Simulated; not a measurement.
A relaxed cell of YBi2Br is given with its symmetry left out. The cell was found from a structure generator's guess, not taken from experiment.

All numbers below come from DFT PBE, scalar-relativistic, plane waves, PAW. Cutoff 420 eV, Γ-centred mesh, Gaussian smearing, no spin polarisation.

```yaml
crystal:
  lattice:
    - [3.59132, 0.00000, 0.00000]
    - [-1.79566, 3.11018, 0.00000]
    - [0.00000, 0.00000, 12.07461]
  atoms:
    - { symbol: Y, position: [0.00000, 0.00000, 0.00000] }
    - { symbol: Bi, position: [0.00000, 0.00000, 0.73899] }
    - { symbol: Bi, position: [0.00000, 0.00000, 0.26101] }
    - { symbol: Br, position: [0.00000, 0.00000, 0.50000] }
```

Energies over the elements count from the elements' standard structures at the same level, with no fitted energy shifts. The references include crystalline Br.

Q: What space group does it have?

A: P6/mmm (No. 191). Conventional cell: a = 3.591 Å, c = 12.075 Å. Y has 2 Bi at 3.15 Å and 6 Y at 3.59 Å; Bi has 1 Br at 2.89 Å, 1 Y at 3.15 Å and 6 Bi at 3.59 Å; Br has 2 Bi at 2.89 Å and 6 Br at 3.59 Å.

Q: What is its formation energy per atom?

A: +0.08 eV/atom. It can't be a ground state, since the elements alone are lower.

Q: Is it a metal?

A: Yes, bands cross the Fermi level on the 12×12×4 mesh.

The last run used a 12×12×4 mesh (in the run's order of axes) for its 4-atom cell and Gaussian smearing of 0.10 eV. Spin–orbit coupling, which can matter for Bi, is left out. The reference form of Br is held partly by dispersion forces, which this level lacks. A structure relaxed within its symmetry needn't be a true minimum. Another cell of YBi2Br relaxed alike, in P4/mmm, lies 0.63 eV/atom lower, so this cell isn't the stable form at this level.

Wall-clock times with 4 atoms in the input, where recorded: PBE single point, 4.2 s; PBE cell relaxation (3 runs), 54 s to 3.2 min each. They ran on one thread of Arm Neoverse V1. Launch command: `dft run input.yaml --threads 1 --pin off --max-ram 2560MiB --backend cpu --events-out ev --progress --plain --runs-dir out`. Each time covers all that its run computed. The hosts were shared, and the program was a development build.
